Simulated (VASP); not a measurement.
Wanted: the native input for a VASP 6.6.1 run.

```yaml
Task: single point
Functional: PBE
Potentials_or_basis: VASP PAW PBE potentials, release 64 (Ge_d, Se)
Cutoff: 520 eV
k_mesh: 8 × 8 × 8
Occupations: fermi-dirac, width 0.02 eV
Spin: no spin polarisation
Dipole_correction: no
Further_INCAR_settings: ALGO = Fast; EDIFF = 1e-07; NBANDS = 17
```

The structure of GeSe lies in POSCAR:

```
GeSe
1.0
    0.0000000000      2.8991525262      2.8991525262
    2.8991525262      0.0000000000      2.8991525262
    2.8991525262      2.8991525262      0.0000000000
Ge Se
1 1
Direct
    0.0000000000      0.0000000000      0.0000000000
    0.5000000000      0.5000000000      0.5000000000
```

The cell was built by a generator and needn't be a form met in nature.

The cell isn't the ideal one: hydrostatic strain +3.1%.

These files were run (other wordings do the same):

INCAR

```
SYSTEM = GeSe
  PREC = Accurate
  ENCUT = 520
  EDIFF = 1E-7
  ISMEAR = -1
  SIGMA = 0.02
  LREAL = .False.
  LASPH = .True.
  NELM = 100
  ALGO = Fast
  ISIF = 2
  LWAVE = .False.
  LCHARG = .False.
  GGA = PE
  NBANDS = 17
```

KPOINTS

```
regular mesh
0
Gamma
  8 8 8
  0 0 0
```

Potentials or basis: VASP PAW PBE potentials, release 64 (Ge_d, Se).

Run with:

```console
$ cat potpaw_PBE.64/Ge_d/POTCAR potpaw_PBE.64/Se/POTCAR > POTCAR
$ mpirun -np 1 vasp_std > vasp.out
```

Results of the run:

The pressure is -3.5 GPa and the band gap on the k mesh is 0.15 eV, direct.

Wall time 13 s on 1 thread of Intel(R) Xeon(R) 6975P-C (Granite Rapids) (shared host), peak memory 0.17 GiB.
